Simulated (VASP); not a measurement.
# C6H6 in VASP: further runs

The runs below take C6H6 through relaxation of the atoms, single point, with PBE+D3(BJ), PBE.

Program: VASP 6.6.1. These are calculated values, not measurements. Logs are shortened: lines on timing, memory, paths and dates and some standing lists are left out, and cuts for length are marked.

## Step 1: Starting point

The cell holds a molecule in a box, 12 atoms: a = 15.147 Å, b = 15.647 Å, c = 16.147 Å, α = 90.00°, β = 90.00°, γ = 90.00°.

## Step 2: Relaxation of the atoms, PBE+D3(BJ)

The input, INCAR:

```
PREC = Accurate ; ENCUT = 400
EDIFF = 1E-6 ; ISMEAR = 0
SIGMA = 0.01 ; LREAL = F
LASPH = T ; NELM = 100
ALGO = Normal ; ISIF = 2
LWAVE = F ; LCHARG = F
GGA = PE ; IVDW = 12
IBRION = 2 ; NSW = 120
EDIFFG = -0.03 ; ISYM = 0
```

The input, KPOINTS:

```
Automatic mesh
0
Gamma
  1 1 1
```

The input, POSCAR:

```
HC
1.0
   15.1466940185      0.0000000000      0.0000000000
    0.0000000000     15.6466940185      0.0000000000
    0.0000000000      0.0000000000     16.1466940185
C H
6 6
Selective dynamics
Direct
    0.5018848714      0.4736544040      0.5808117776  F F F
    0.4661182648      0.4233232079      0.5187716347  T T T
    0.4642784256      0.4528495678      0.4379563391  T T T
    0.4981855723      0.5327063255      0.4191722944  T T T
    0.5338511582      0.5830852818      0.4812314088  T T T
    0.5356833208      0.5535590872      0.5620501746  T T T
    0.5034108721      0.4505792595      0.6438682975  T T T
    0.4396511191      0.3610018148      0.5334245690  T T T
    0.4363690001      0.4135656063      0.3895461814  T T T
    0.4968196459      0.5557099304      0.3560883957  T T T
    0.5602448046      0.6454384003      0.4665991000  T T T
    0.5635029450      0.5928738730      0.6104798273  T T T
```

Potentials or basis: VASP PAW PBE potentials, release 64 (C, H).

The run is started by

```
$ cat potpaw_PBE.64/C/POTCAR potpaw_PBE.64/H/POTCAR > POTCAR
$ mpirun -np 4 vasp_gam > vasp.out
```

OUTCAR:

```text
PREC = Accurate
   ENCUT = 400
   EDIFF = 1E-6
   ISMEAR = 0
   LREAL = F
   LASPH = T
   NELM = 100
   ISIF = 2
   GGA = PE
   IVDW = 12
   IBRION = 2
   NSW = 120
   EDIFFG = -0.03
   ISYM = 0
 IVDW          = 12

 ion  position               nearest neighbor table
   1  0.502  0.474  0.581-   7 1.08   6 1.38   2 1.38
   2  0.466  0.423  0.519-   8 1.08   3 1.38   1 1.38
   3  0.464  0.453  0.438-   9 1.08   2 1.38   4 1.38
   4  0.498  0.533  0.419-  10 1.08   3 1.38   5 1.38
   5  0.534  0.583  0.481-  11 1.08   6 1.38   4 1.38
   6  0.536  0.554  0.562-  12 1.08   1 1.38   5 1.38
   7  0.503  0.451  0.644-   1 1.08
   8  0.440  0.361  0.533-   2 1.08
   9  0.436  0.414  0.390-   3 1.08
  10  0.497  0.556  0.356-   4 1.08
  11  0.560  0.645  0.467-   5 1.08
  12  0.564  0.593  0.610-   6 1.08

IMPORTANT INFORMATION: All symmetrisations will be switched off!
NOSYMM: (Re-)initialisation of all symmetry stuff for point group C_1.

----------------------------------------------------------------------------------------

                                     Primitive cell

  volume of cell :    3826.6968

  direct lattice vectors                    reciprocal lattice vectors
    15.146694018  0.000000000  0.000000000     0.066021008  0.000000000  0.000000000
     0.000000000 15.646694018  0.000000000     0.000000000  0.063911265  0.000000000
     0.000000000  0.000000000 16.146694018     0.000000000  0.000000000  0.061932182

  length of vectors
    15.146694018 15.646694018 16.146694018     0.066021008  0.063911265  0.061932182

  position of ions in fractional coordinates (direct lattice)
     0.501884871  0.473654404  0.580811778
     0.466118265  0.423323208  0.518771635
     0.464278426  0.452849568  0.437956339
     0.498185572  0.532706326  0.419172294
     0.533851158  0.583085282  0.481231409
     0.535683321  0.553559087  0.562050175
     0.503410872  0.450579260  0.643868297
     0.439651119  0.361001815  0.533424569
     0.436369000  0.413565606  0.389546181
     0.496819646  0.555709930  0.356088396
     0.560244805  0.645438400  0.466599100
     0.563502945  0.592873873  0.610479827

  ion indices of the primitive-cell ions
   primitive index   ion index
                 1           1
                 2           2
                 3           3
                 4           4
                 5           5
                 6           6
                 7           7
                 8           8
                 9           9
[... 40 lines left out ...]
   NGXF,Y,Z  is equivalent  to a cutoff of  21.95, 22.95, 22.24 a.u.
 SYSTEM =  unknown system
   PREC   = accura    normal or accurate (medium, high low for compatibility)
   ISTART =      0    job   : 0-new  1-cont  2-samecut
   ICHARG =      2    charge: 1-file 2-atom 10-const
   ISPIN  =      1    spin polarized calculation?
   LNONCOLLINEAR =      F non collinear calculations
   LSORBIT =      F    spin-orbit coupling
   LASPH  =      T    aspherical Exc in radial PAW
   ENCUT  =  400.0 eV  29.40 Ry    5.42 a.u.  24.70 25.52 26.33*2*pi/ulx,y,z
   NELM   =    100;   NELMIN=  2; NELMDL= -5     # of ELM steps
   EDIFF  = 0.1E-05   stopping-criterion for ELM
   LREAL  =      F    real-space projection
   EDIFFG = -.3E-01   stopping-criterion for IOM
   NSW    =    120    number of steps for IOM
   IBRION =      2    ionic relax: 0-MD 1-quasi-New 2-CG
   NFREE  =      1    steps in history (QN), initial steepest desc. (CG)
   ISIF   =      2    stress and relaxation
   ISYM   =      0    0-nonsym 1-usesym 2-fastsym
   POTIM  = 0.5000    time-step for ionic-motion
   TEBEG  =    0.0;   TEEND  =   0.0 temperature during run
   PSTRESS=    0.0 pullay stress
   NELECT =      30.0000    total number of electrons
   NUPDOWN=      -1.0000    fix difference up-down
   EMIN   =  10.00;   EMAX   =-10.00  energy-range for DOS
   EFERMI =   0.00;   METHOD = LEGACY
   ISMEAR =     0;   SIGMA  =   0.01  broadening in eV -4-tet -1-fermi 0-gaus
   EFERMI_NEDOS =   21; number of points for ismear=-14 and -15
   IALGO  =     38    algorithm
   IMIX   =      4    mixing-type and parameters
     AMIX     =   0.40;   BMIX     =  1.00
     AMIX_MAG =   1.60;   BMIX_MAG =  1.00
  volume/ion in A,a.u.               =     318.89      2151.99
  Fermi-wavevector in a.u.,A,eV,Ry     =   0.325217  0.614572  1.439039  0.105766
  Thomas-Fermi vector in A             =   1.216020
   LORBIT       =      0    0 simple, 1 ext, 2 COOP (PROOUT), +10 PAW based schemes
   GGA     = PE    functional components
   LHFCALC =     F    Hartree Fock is set to
   AEXX    =    0.0000 exact exchange contribution
   IVDW    =    12    specifies the selected vdW correction
   LEPSILON=     F    determine dielectric tensor
   LRPA    =     F    only Hartree local field effects (RPA)
 conjugate gradient relaxation of ions
 non-spin polarized calculation
 Gauss-broadening in eV      SIGMA  =   0.01
  energy-cutoff  :      400.00
  volume of cell :     3826.70
 maximum number of plane-waves:     34822
 NGX is ok and might be reduce to    98
   NGX = 49   NGY = 51   NGZ = 53

--------------------------------------- Ionic step        1  -------------------------------------------

 number of electron      29.9999998 magnetization

 Free energy of the ion-electron system (eV)
  ---------------------------------------------------
  ext. energy  EPLUGINS =         0.00000000
  ---------------------------------------------------
  free energy    TOTEN  =       -76.00173933 eV

  energy without entropy =      -76.00173933  energy(sigma->0) =      -76.00173933

------------------------ aborting loop because EDIFF is reached ----------------------------------------

 Edisp (eV)   -0.29979

 E8    (eV) :    -0.0911
[... 135 lines left out ...]
  FREE ENERGIE OF THE ION-ELECTRON SYSTEM (eV)
  ---------------------------------------------------
  free  energy   TOTEN  =       -76.3329613849 eV

  energy  without entropy=      -76.3329613849  energy(sigma->0) =      -76.33296138

[... ionic steps 4 to 15 ...]

--------------------------------------- Ionic step       16  -------------------------------------------

 number of electron      29.9999998 magnetization

------------------------ aborting loop because EDIFF is reached ----------------------------------------
[... 95 lines left out ...]
--------------------------------------- Ionic step       18  -------------------------------------------

 number of electron      29.9999998 magnetization

 Free energy of the ion-electron system (eV)
  ---------------------------------------------------
  ext. energy  EPLUGINS =         0.00000000
  ---------------------------------------------------
  free energy    TOTEN  =       -76.03986119 eV

  energy without entropy =      -76.03986119  energy(sigma->0) =      -76.03986119

 E-fermi :  -6.0884     XC(G=0):  -0.4544

 val. band max:       -6.1992761684   @ k =   0.0000   0.0000   0.0000
 cond. band min:      -1.0974940499   @ k =   0.0000   0.0000   0.0000
 fundamental gap:      5.1017821185
 Fermi energy:        -6.0884413070

 k-point     1 :       0.0000    0.0000    0.0000
  band No.  band energies     occupation
      1     -21.0692      2.00000
      2     -18.2850      2.00000
      3     -18.2820      2.00000
      4     -14.6677      2.00000
      5     -14.6594      2.00000
      6     -12.7201      2.00000
[... 59 lines left out ...]
  FREE ENERGIE OF THE ION-ELECTRON SYSTEM (eV)
  ---------------------------------------------------
  free  energy   TOTEN  =       -76.3379326486 eV

  energy  without entropy=      -76.3379326486  energy(sigma->0) =      -76.33793265

 reached required accuracy - stopping structural energy minimisation
```

CONTCAR:

```text
HC
   1.00000000000000
    15.1466940184999999    0.0000000000000000    0.0000000000000000
     0.0000000000000000   15.6466940184999999    0.0000000000000000
     0.0000000000000000    0.0000000000000000   16.1466940184999999
  C               H
     6     6
Selective dynamics
Direct
     0.5018848714000015    0.4736544040000013    0.5808117775999975   F   F   F
     0.4658197649500168    0.4228481361864411    0.5182504631524876   T   T   T
     0.4639486992684372    0.4526338339663813    0.4366904236038758   T   T   T
     0.4981444609727536    0.5332304708598765    0.4177611761409650   T   T   T
     0.5341627608898138    0.5840597361711949    0.4803688528373751   T   T   T
     0.5360231474458309    0.5542513494561472    0.5619212810894376   T   T   T
     0.5033570474463344    0.4503615733557830    0.6445368563475976   T   T   T
     0.4391396001546097    0.3599006675379799    0.5332827760485980   T   T   T
     0.4357789163798990    0.4129652503801257    0.3877633495857581   T   T   T
     0.4967165554466729    0.5564974772449541    0.3540351687533064   T   T   T
     0.5608342813136636    0.6470337065578786    0.4655504070819678   T   T   T
     0.5641067185272426    0.5938047216224530    0.6110138015694228   T   T   T

  0.00000000E+00  0.00000000E+00  0.00000000E+00
  0.00000000E+00  0.00000000E+00  0.00000000E+00
  0.00000000E+00  0.00000000E+00  0.00000000E+00
  0.00000000E+00  0.00000000E+00  0.00000000E+00
  0.00000000E+00  0.00000000E+00  0.00000000E+00
  0.00000000E+00  0.00000000E+00  0.00000000E+00
  0.00000000E+00  0.00000000E+00  0.00000000E+00
  0.00000000E+00  0.00000000E+00  0.00000000E+00
  0.00000000E+00  0.00000000E+00  0.00000000E+00
  0.00000000E+00  0.00000000E+00  0.00000000E+00
  0.00000000E+00  0.00000000E+00  0.00000000E+00
  0.00000000E+00  0.00000000E+00  0.00000000E+00
```

It took 8.6 min on 4 MPI ranks of Intel Xeon Platinum 8559C (Emerald Rapids), shared host; peak memory 0.68 GiB.

What came out:

```
Free energy                     : -76.3379 eV
Energy gained by relaxing       : 3.0 meV/atom
Ionic steps                     : 18
Gap between the frontier levels : 5.10 eV
Dispersion energy per atom      : -0.025 eV
```

Step by step:
```csv
step,energy change (eV),largest force (eV/Å),pressure (GPa)
1,0.0000,0.3939,0.06
2,-0.0312,0.7091,-0.02
3,-0.0314,0.7483,-0.03
4,-0.0250,0.6868,-0.05
5,-0.0338,0.4898,-0.04
6,-0.0341,0.1917,-0.04
7,-0.0351,0.2267,-0.04
8,-0.0351,0.1694,-0.04
9,-0.0353,0.1842,-0.04
10,-0.0356,0.1643,-0.04
11,-0.0356,0.1544,-0.04
12,-0.0358,0.1259,-0.04
13,-0.0360,0.0834,-0.04
14,-0.0361,0.0697,-0.04
15,-0.0362,0.0444,-0.04
16,-0.0363,0.0351,-0.04
17,-0.0363,0.0356,-0.04
18,-0.0364,0.0208,-0.05
```

Final structure:
```
CELL_PARAMETERS angstrom
15.14669 0.00000 0.00000
0.00000 15.64669 0.00000
0.00000 0.00000 16.14669
ATOMIC_POSITIONS crystal
C 0.50188 0.47365 0.58081
C 0.46582 0.42285 0.51825
C 0.46395 0.45263 0.43669
C 0.49814 0.53323 0.41776
C 0.53416 0.58406 0.48037
C 0.53602 0.55425 0.56192
H 0.50336 0.45036 0.64454
H 0.43914 0.35990 0.53328
H 0.43578 0.41297 0.38776
H 0.49672 0.55650 0.35404
H 0.56083 0.64703 0.46555
H 0.56411 0.59380 0.61101
```

Caveat: the cutoff is under 1.25 times the usual one of these potentials, so pressure, stress and relaxed cells hold a basis-set (Pulay) error. PBE gaps usually lie below the measured ones, often by a third to a half.

## Step 3: Single point, PBE

INCAR: that of step 2 with these lines changed.

```diff
@@ -6,4 +6,3 @@
 LWAVE = F ; LCHARG = F
-GGA = PE ; IVDW = 12
-IBRION = 2 ; NSW = 120
-EDIFFG = -0.03 ; ISYM = 0
+GGA = PE ; NBANDS = 27
+ISYM = 0
```

KPOINTS is that of step 2.

The input, POSCAR:

```
HC                                      
1.0
   15.1466940185      0.0000000000      0.0000000000
    0.0000000000     15.6466940185      0.0000000000
    0.0000000000      0.0000000000     16.1466940185
  C               H             
     6     6
Selective dynamics
Direct
     0.5018848714000015    0.4736544040000013    0.5808117775999975   F   F   F
     0.4658197649500168    0.4228481361864411    0.5182504631524876   T   T   T
     0.4639486992684372    0.4526338339663813    0.4366904236038758   T   T   T
     0.4981444609727536    0.5332304708598765    0.4177611761409650   T   T   T
     0.5341627608898138    0.5840597361711949    0.4803688528373751   T   T   T
     0.5360231474458309    0.5542513494561472    0.5619212810894376   T   T   T
     0.5033570474463344    0.4503615733557830    0.6445368563475976   T   T   T
     0.4391396001546097    0.3599006675379799    0.5332827760485980   T   T   T
     0.4357789163798990    0.4129652503801257    0.3877633495857581   T   T   T
     0.4967165554466729    0.5564974772449541    0.3540351687533064   T   T   T
     0.5608342813136636    0.6470337065578786    0.4655504070819678   T   T   T
     0.5641067185272426    0.5938047216224530    0.6110138015694228   T   T   T
```

Potentials or basis: VASP PAW PBE potentials, release 64 (C, H).

The run is started by

```
$ cat potpaw_PBE.64/C/POTCAR potpaw_PBE.64/H/POTCAR > POTCAR
$ mpirun -np 4 vasp_gam > vasp.out
```

Wall time 84 s (4 MPI ranks of Intel Xeon Platinum 8559C (Emerald Rapids), shared host); peak memory 0.66 GiB.

It converged, with:

```
Free energy                     : -76.0399 eV
Largest force                   : 0.028 eV/Å
Gap between the frontier levels : 5.10 eV
```

Forces on the atoms (eV/Å):
```
C   -0.002 -0.009  0.027
C   -0.009 -0.020  0.002
C   -0.004 -0.011  0.001
C    0.000  0.003 -0.006
C    0.005  0.006  0.007
C    0.010  0.015  0.014
H    0.000 -0.001  0.004
H   -0.004 -0.002 -0.018
H   -0.005 -0.008 -0.008
H   -0.001  0.003 -0.007
H    0.006  0.012 -0.002
H    0.004  0.012 -0.013
```

Levels at points of the mesh, in eV from the valence-band top:
| k point | band 13 | band 14 | band 15 | band 16 | band 17 | band 18 |
| --- | --- | --- | --- | --- | --- | --- |
| (0.00, 0.00, 0.00) | -1.87 | 0.00 | 0.00 | 5.10 | 5.11 | 5.76 |

Caveat: the cutoff is under 1.25 times the usual one of these potentials, so pressure, stress and relaxed cells hold a basis-set (Pulay) error.
